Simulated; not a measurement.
Steps from a short run of molecular dynamics on a 2×2×1 supercell (16 atoms) of ZnSnN2 (ordering on wurtzite), relaxed with r2SCAN; forces from PBE, 3×3×2 mesh, Fermi-Dirac smearing of 0.190 eV, constant energy and volume (NVE), started at 2200 K. Classical nuclei, no spin polarisation; a few dozen steps show the first response, not equilibrium. The structure comes from a prototype and may be hypothetical.

Cell vectors in Å:
```
 6.7769  0.0000  0.0000
-3.3885  5.8690  0.0000
 0.0000  0.0000  5.4646
```

Problem. At 4 fs positions (Å), velocities (Å/fs) and forces (eV/Å) are
```
Zn -0.0173  1.9295 -0.0638   -0.0043 -0.0066  0.0056    0.0221  0.6673  0.1234
Sn  1.7015  0.9827  2.8040    0.0018  0.0012 -0.0014   -0.3899  0.4223 -0.2361
N  -0.0725  1.9805  2.0743   -0.0170  0.0058  0.0140    1.1166 -0.1970 -1.0543
N   1.6461  1.0394  4.8059   -0.0116  0.0147 -0.0043    0.4339 -0.5921  0.5854
Zn -1.6858  4.8823 -0.0771    0.0021 -0.0021  0.0023   -0.1227  0.2032 -0.0372
Sn -0.0205  3.9153  2.8136   -0.0050  0.0007  0.0010    0.8631  0.4432 -0.8235
N  -1.6838  4.9123  2.0557    0.0023  0.0052  0.0096   -0.3412 -0.1745 -0.7633
N   0.0204  3.9777  4.7822    0.0049  0.0158 -0.0096   -0.1860 -0.3675  1.2043
Zn  3.3849  1.9402 -0.0763   -0.0009 -0.0041  0.0024   -0.0151 -0.2686 -0.1736
Sn  5.0863  1.0045  2.8335    0.0008  0.0064  0.0058   -0.5399 -1.3564 -1.8079
N   3.3993  1.9160  1.9591    0.0026 -0.0098 -0.0134   -0.1155  0.2797  0.3593
N   5.1147  1.0049  4.7645    0.0076  0.0065 -0.0133   -0.3911 -0.2058  1.9373
Zn  1.7104  4.9124 -0.1159    0.0041  0.0054 -0.0074    0.0939 -0.0955 -0.0426
Sn  3.3985  3.8897  2.7992    0.0025 -0.0057 -0.0026   -0.4027  0.0928 -0.0370
N   1.7170  4.8459  1.9118    0.0055 -0.0107 -0.0245   -0.1937  0.5068  1.0464
N   3.3917  3.8491  4.8430    0.0010 -0.0152  0.0041    0.1681  0.6421 -0.2805
```
Where are the atoms one step (2 fs) later, and what forces do they feel?

Solution.
```
Zn -0.0259  1.9166 -0.0526    0.0204  0.9091  0.1993
Sn  1.7050  0.9852  2.8012   -0.5404  0.6105 -0.2271
N  -0.1049  1.9919  2.1008    1.6774 -0.2185 -1.4885
N   1.6235  1.0679  4.7981    0.6721 -0.8234  0.6466
Zn -1.6817  4.8782 -0.0726   -0.1749  0.2547 -0.0674
Sn -0.0303  3.9168  2.8154    1.2442  0.6220 -1.1447
N  -1.6797  4.9225  2.0738   -0.5082 -0.2667 -1.0035
N   0.0299  4.0089  4.7647   -0.2639 -0.4394  1.5806
Zn  3.3831  1.9319 -0.0715   -0.0356 -0.4077 -0.3079
Sn  5.0878  1.0171  2.8448   -0.8956 -1.8982 -2.6647
N   3.4044  1.8968  1.9328   -0.1622  0.3748  0.6810
N   5.1293  1.0176  4.7406   -0.5655 -0.3078  2.8405
Zn  1.7185  4.9232 -0.1307    0.1395 -0.1433 -0.1191
Sn  3.4034  3.8782  2.7940   -0.5942  0.1630 -0.0268
N   1.7277  4.8252  1.8642   -0.2551  0.6044  1.6424
N   3.3940  3.8195  4.8507    0.2419  0.9665 -0.5408
```
The temperature goes from 1989.0 to 1764.6 K.

Problem. At 16 fs the positions in Å are
```
Zn  -0.068   1.862   0.007
Sn   1.719   1.001   2.787
N   -0.175   2.040   2.154
N    1.550   1.168   4.784
Zn  -1.663   4.860  -0.051
Sn  -0.072   3.928   2.818
N   -1.687   4.958   2.114
N    0.063   4.145   4.750
Zn   3.374   1.886  -0.052
Sn   5.089   1.068   2.885
N    3.422   1.820   1.847
N    5.170   1.063   4.765
Zn   1.761   4.975  -0.207
Sn   3.424   3.822   2.768
N    1.769   4.748   1.720
N    3.418   3.726   4.856
```
What are the forces, and how far does the free energy (smearing included) lie above that of step 0, with the atoms on their sites?

Solution. 163.2 meV an atom; forces in eV/Å:
```
Zn   0.490   1.644   0.632
Sn  -1.025   0.988   0.285
N    2.765  -0.450  -2.384
N    1.463  -1.355   0.333
Zn  -0.422   0.350  -0.147
Sn   2.415   1.281  -1.133
N   -0.852  -0.593  -1.541
N   -0.526  -0.621   1.346
Zn  -0.222  -0.609  -1.040
Sn  -1.620  -3.247  -3.060
N   -0.195   0.605   2.028
N   -1.408  -0.655   2.702
Zn   0.386  -0.489  -0.057
Sn  -1.267   0.674  -0.078
N   -0.374   0.627   3.251
N    0.392   1.849  -1.138
```

Problem. At 28 fs positions (Å), velocities (Å/fs) and forces (eV/Å) are
```
Zn -0.1068  1.8279  0.0876   -0.0019 -0.0014  0.0068    1.6118  1.4408 -0.5133
Sn  1.7244  1.0294  2.7725   -0.0002  0.0025 -0.0008   -1.5713 -0.2511  0.9071
N  -0.0440  2.0488  2.0340    0.0154 -0.0029 -0.0131    0.2291 -0.7599  0.3483
N   1.5794  1.1720  4.7975    0.0060 -0.0043  0.0016    0.3766 -0.9432  0.0541
Zn -1.6502  4.8458 -0.0276    0.0004 -0.0008  0.0017   -0.8793  0.5575 -0.3211
Sn -0.0964  3.9556  2.8105   -0.0009  0.0029 -0.0007    2.2711  1.1354  0.1538
N  -1.7613  4.9514  2.0328   -0.0073 -0.0022 -0.0112    0.1105 -0.2409 -0.6610
N   0.0602  4.2462  4.8318   -0.0017  0.0042  0.0058   -0.0993 -1.2072 -0.8322
Zn  3.3572  1.8216 -0.0473   -0.0018 -0.0052 -0.0004   -0.6206  0.5992 -0.6605
Sn  5.0781  1.0970  2.9052   -0.0009  0.0010  0.0012    1.0048 -2.7625 -0.2419
N   3.4262  1.7838  1.9072    0.0000  0.0002  0.0107   -0.0544  0.8212  0.6767
N   5.0959  1.0653  4.9844   -0.0118 -0.0015  0.0151   -0.8186 -0.1604 -1.7944
Zn  1.8194  5.0255 -0.2958    0.0053  0.0031 -0.0067    0.4710 -1.5991  1.1831
Sn  3.4350  3.7632  2.7366    0.0003 -0.0044 -0.0026   -1.3184  1.4883  0.0268
N   1.7816  4.7167  1.8147   -0.0013  0.0011  0.0174   -0.6838  1.0714  1.6290
N   3.4773  3.7643  4.7753    0.0056  0.0083 -0.0087   -0.0291  0.8106  0.0456
```
Where are the atoms one step (2 fs) later, and what forces do they feel?

Solution.
```
Zn -0.1102  1.8255  0.1011    1.5365  1.2618 -0.9902
Sn  1.7237  1.0343  2.7711   -1.6280 -0.5682  0.9851
N  -0.0128  2.0419  2.0082   -0.1530 -0.5403  0.9692
N   1.5920  1.1622  4.8007    0.0818 -0.8473  0.0213
Zn -1.6495  4.8444 -0.0243   -0.9264  0.5917 -0.4059
Sn -0.0978  3.9616  2.8091    2.1294  0.9591  0.2039
N  -1.7758  4.9466  2.0096    0.3097 -0.1369 -0.3766
N   0.0568  4.2529  4.8422    0.0621 -1.2747 -1.0103
Zn  3.3534  1.8113 -0.0483   -0.7397  0.8371 -0.4835
Sn  5.0765  1.0984  2.9077    1.3678 -2.7271 -0.0702
N   3.4261  1.7853  1.9295   -0.0391  0.7982  0.2522
N   5.0711  1.0619  5.0122   -0.3073 -0.0279 -2.0174
Zn  1.8302  5.0313 -0.3088    0.4304 -1.7674  1.2804
Sn  3.4353  3.7547  2.7314   -1.2576  1.6692  0.0419
N   1.7782  4.7204  1.8518   -0.7271  1.1668  1.2713
N   3.4884  3.7820  4.7581   -0.1397  0.6059  0.3287
```
The temperature goes from 1070.3 to 1053.9 K.

Problem. At 36 fs positions (Å), velocities (Å/fs) and forces (eV/Å) are
```
Zn -0.1154  1.8225  0.1371   -0.0003 -0.0001  0.0051    1.0490  0.7675 -2.4255
Sn  1.7183  1.0476  2.7687   -0.0013  0.0019 -0.0001   -1.5413 -1.5098  1.2350
N   0.0746  2.0153  1.9533    0.0129 -0.0044 -0.0049   -1.0701  0.2580  2.4302
N   1.6281  1.1196  4.8104    0.0050 -0.0085  0.0015   -0.6934 -0.5821 -0.1021
Zn -1.6509  4.8424 -0.0159   -0.0006 -0.0001  0.0011   -0.8358  0.6365 -0.8256
Sn -0.0980  3.9814  2.8056    0.0004  0.0034 -0.0005    1.5705  0.4253  0.2307
N  -1.8124  4.9309  1.9372   -0.0048 -0.0025 -0.0114    0.7344  0.1167  0.6391
N   0.0490  4.2516  4.8559   -0.0006 -0.0030 -0.0001    0.4304 -1.3522 -1.1350
Zn  3.3393  1.7840 -0.0527   -0.0028 -0.0040 -0.0008   -1.1377  1.4615  0.0059
Sn  5.0747  1.0976  2.9150    0.0002 -0.0008  0.0013    2.0567 -2.6560  0.2110
N   3.4253  1.8023  1.9961   -0.0002  0.0041  0.0100   -0.0095  0.4637 -0.8513
N   4.9978  1.0525  5.0608   -0.0104 -0.0013  0.0036    1.3448  0.1393 -2.1851
Zn  1.8638  5.0422 -0.3432    0.0057  0.0009 -0.0051    0.2314 -2.0172  1.3386
Sn  3.4339  3.7329  2.7157   -0.0005 -0.0031 -0.0026   -1.0527  2.4059  0.1282
N   1.7557  4.7515  1.9804   -0.0052  0.0079  0.0227   -0.6168  1.3487  0.3408
N   3.5182  3.8431  4.7146    0.0042  0.0107 -0.0056   -0.4600  0.0943  0.9651
```
Where are the atoms one step (2 fs) later, and what forces do they feel?

Solution.
```
Zn -0.1157  1.8225  0.1465    0.8880  0.6671 -2.7395
Sn  1.7155  1.0511  2.7686   -1.3954 -1.7997  1.3322
N   0.0990  2.0068  1.9470   -1.3452  0.5065  2.6166
N   1.6372  1.1019  4.8132   -0.8758 -0.4971 -0.1400
Zn -1.6524  4.8424 -0.0140   -0.7122  0.6263 -1.0100
Sn -0.0969  3.9883  2.8045    1.3460  0.2708  0.2263
N  -1.8209  4.9261  1.9153    0.8021  0.1701  0.9954
N   0.0485  4.2437  4.8542    0.4747 -1.3345 -1.0428
Zn  3.3334  1.7765 -0.0543   -1.2224  1.6051  0.1309
Sn  5.0754  1.0955  2.9175    2.1487 -2.6059  0.2453
N   3.4250  1.8111  2.0149   -0.0022  0.2552 -1.1195
N   4.9789  1.0500  5.0650    1.7688  0.1341 -2.1327
Zn  1.8754  5.0435 -0.3531    0.1387 -2.0153  1.3077
Sn  3.4327  3.7270  2.7105   -0.9993  2.7264  0.1978
N   1.7445  4.7691  2.0262   -0.4643  1.3506  0.0828
N   3.5260  3.8646  4.7048   -0.5501 -0.0599  1.0495
```
The temperature goes from 866.0 to 796.3 K.

Problem. At 40 fs positions (Å), velocities (Å/fs) and forces (eV/Å) are
```
Zn -0.1155  1.8229  0.1544    0.0002  0.0003  0.0035    0.7624  0.6096 -2.9049
Sn  1.7122  1.0541  2.7690   -0.0017  0.0013  0.0003   -1.1869 -2.0697  1.4356
N   0.1196  1.9998  1.9478    0.0092 -0.0030  0.0022   -1.6299  0.7291  2.5955
N   1.6439  1.0828  4.8157    0.0026 -0.0098  0.0011   -1.0051 -0.4093 -0.1676
Zn -1.6543  4.8429 -0.0127   -0.0010  0.0003  0.0005   -0.5469  0.6029 -1.1975
Sn -0.0955  3.9953  2.8035    0.0008  0.0035 -0.0005    1.1093  0.1311  0.2177
N  -1.8273  4.9217  1.8961   -0.0026 -0.0020 -0.0087    0.8354  0.2076  1.3291
N   0.0492  4.2321  4.8496    0.0007 -0.0067 -0.0029    0.4746 -1.2967 -0.8867
Zn  3.3267  1.7699 -0.0558   -0.0035 -0.0030 -0.0007   -1.2426  1.6949  0.2274
Sn  5.0768  1.0926  2.9201    0.0009 -0.0016  0.0013    2.1757 -2.5232  0.2507
N   3.4246  1.8205  2.0306   -0.0002  0.0047  0.0069    0.0052  0.0091 -1.3293
N   4.9648  1.0479  5.0634   -0.0056 -0.0010 -0.0022    2.0557  0.1297 -2.0355
Zn  1.8870  5.0436 -0.3622    0.0058 -0.0002 -0.0044    0.0310 -1.9801  1.2646
Sn  3.4312  3.7221  2.7054   -0.0008 -0.0022 -0.0025   -0.9594  3.0737  0.2984
N   1.7320  4.7905  2.0723   -0.0064  0.0116  0.0229   -0.2524  1.3111 -0.1543
N   3.5323  3.8859  4.6978    0.0027  0.0105 -0.0027   -0.6259 -0.2197  1.0567
```
Where are the atoms one step (2 fs) later, and what forces do they feel?

Solution.
```
Zn -0.1149  1.8236  0.1605    0.6815  0.5922 -2.9161
Sn  1.7086  1.0564  2.7699   -0.9270 -2.3125  1.5378
N   0.1357  1.9948  1.9558   -1.9241  0.9202  2.3754
N   1.6478  1.0626  4.8177   -1.0764 -0.3156 -0.1804
Zn -1.6566  4.8437 -0.0121   -0.3509  0.5665 -1.3682
Sn -0.0936  4.0023  2.8026    0.8692  0.0062  0.2021
N  -1.8313  4.9179  1.8806    0.8401  0.2316  1.6142
N   0.0513  4.2170  4.8425    0.4360 -1.2415 -0.6715
Zn  3.3193  1.7643 -0.0571   -1.1808  1.7223  0.2911
Sn  5.0789  1.0889  2.9229    2.1442 -2.3958  0.2252
N   3.4243  1.8300  2.0426    0.0124 -0.2564 -1.4801
N   4.9564  1.0461  5.0561    2.1787  0.1444 -1.8895
Zn  1.8987  5.0425 -0.3706   -0.0936 -1.9178  1.2153
Sn  3.4294  3.7181  2.7004   -0.9323  3.4273  0.4291
N   1.7189  4.8155  2.1179    0.0060  1.2207 -0.3761
N   3.5368  3.9066  4.6938   -0.6829 -0.3921  0.9919
```
The temperature goes from 745.2 to 720.7 K.

Problem. At 76 fs positions (Å), velocities (Å/fs) and forces (eV/Å) are
```
Zn -0.0434  1.9163  0.1028    0.0036  0.0052 -0.0033    0.2546  0.3285  0.1180
Sn  1.6286  0.9999  2.8441   -0.0030 -0.0021  0.0027   -0.3828  1.4023 -0.1997
N  -0.1735  2.1469  2.2088    0.0003  0.0007 -0.0085    2.4252 -0.6419 -1.7148
N   1.4995  0.8345  4.8514   -0.0015  0.0012  0.0028    0.6110  0.4632  0.1510
Zn -1.6573  4.8596 -0.1017    0.0018 -0.0015 -0.0035    0.4840 -1.3759  0.2022
Sn -0.0406  4.1092  2.8049    0.0023  0.0022  0.0016    0.5536 -1.4474  1.9616
N  -1.7324  4.9701  2.0909   -0.0012  0.0037  0.0031   -0.7614 -0.3276 -1.3029
N   0.1329  3.7162  4.9007    0.0015 -0.0063  0.0067   -0.1114  2.5675 -0.8054
Zn  3.1817  1.7773 -0.0794   -0.0024  0.0022 -0.0018    0.8432  0.3422 -0.5777
Sn  5.1697  1.0138  2.9421    0.0019 -0.0006 -0.0008   -2.1265 -0.1099 -0.2571
N   3.3761  1.7934  1.8734   -0.0040 -0.0002  0.0021   -0.1003  0.4821  1.9064
N   5.1163  1.0694  4.9538   -0.0047 -0.0055  0.0124   -1.1725 -1.4680 -0.1113
Zn  2.0002  4.9248 -0.4147   -0.0013 -0.0042  0.0015   -1.3096 -0.2468  1.3155
Sn  3.3635  3.8188  2.6598   -0.0017  0.0049  0.0001    2.1269 -1.6523  1.0555
N   1.7820  4.8828  2.3041    0.0054 -0.0171 -0.0169   -1.4335  1.6631 -1.5664
N   3.4936  3.7169  4.7534    0.0013 -0.0222  0.0007    0.0994  0.0207 -0.1751
```
Where are the atoms one step (2 fs) later, and what forces do they feel?

Solution.
```
Zn -0.0361  1.9269  0.0962    0.0751  0.0075  0.1642
Sn  1.6226  0.9959  2.8495   -0.2977  1.5993 -0.2375
N  -0.1695  2.1475  2.1894    2.2597 -0.6336 -1.4418
N   1.4974  0.8377  4.8572    0.5746  0.2976  0.1227
Zn -1.6536  4.8562 -0.1087    0.3983 -1.3671  0.2457
Sn -0.0359  4.1135  2.8085    0.4506 -1.5777  1.9048
N  -1.7359  4.9770  2.0954   -0.6334 -0.5064 -1.3168
N   0.1356  3.7070  4.9131   -0.1171  2.8541 -1.0475
Zn  3.1771  1.7817 -0.0832    0.8200  0.1609 -0.3973
Sn  5.1731  1.0125  2.9404   -2.1352 -0.2305 -0.0703
N   3.3680  1.7937  1.8802   -0.0273  0.4529  1.8509
N   5.1052  1.0564  4.9784   -0.9209 -1.4592 -0.5539
Zn  1.9971  4.9163 -0.4112   -1.1305 -0.3634  1.3690
Sn  3.3604  3.8284  2.6602    2.6170 -2.1814  1.2237
N   1.7909  4.8509  2.2681   -1.9541  2.3467 -1.5527
N   3.4964  3.6725  4.7546    0.0206  0.6004 -0.2630
```
The temperature goes from 963.1 to 953.3 K.

Run time: the PBE dynamics run behind this (16 atoms in its input) took 5 min on 4 threads of Arm Neoverse N1, with a peak memory of 0.89 GiB. Command: `dft run input.yaml --threads 4 --pin off --max-ram 3686MiB --backend cpu --events-out ev --progress --plain --runs-dir out`. The host was shared, so the time is rough. The program was a development build.
